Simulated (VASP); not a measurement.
TaN:

```
Ta N
1.0
     0.00000    2.49114    2.49114
     2.49114    0.00000    2.49114
     2.49114    2.49114    0.00000
Ta N
1 1
Cartesian
  0.0000 0.0000 0.0000
  1.2456 1.2456 1.2456
```

The cell comes from a database or a generator and needn't be the stable form of this composition.

Base run:

* Program: VASP 6.6.1
* Functional: PBEsol
* Potentials or basis: VASP PAW PBE potentials, release 64 (Ta_pv, N)
* Cutoff: 520 eV
* k mesh: 7 × 7 × 7
* Occupations: gaussian, width 0.05 eV
* Spin: collinear spin, ferromagnetic start
* Starting moments: [0.5, 0.0] μB

Its results: band gap on the k mesh none (metal or under the smearing width); pressure -30.5 GPa; net moment 0.00 μB per cell.

Question: The run is repeated on the same cell with these changes: hubbard terms from none to Ta d U = 4 eV. What comes out?

Answer: Band gap on the k mesh none (metal or under the smearing width); pressure -24.5 GPa; net moment 0.00 μB per cell.

Caveats: the PAW data sets were made with another functional, which shifts forces and pressure a little; the pressure on the cell as given is tens of GPa (some runs).

Wall-clock times with 2 atoms in the input: PBEsol single point, 9.6 s; PBEsol+U single point, 9.7 s. They ran on one MPI rank of Intel Xeon 6975P-C (Granite Rapids). Launch command: `mpirun -np 1 vasp_std > vasp.out`. This isn't a like-for-like benchmark. The hosts were shared with other jobs, which can slow a run.
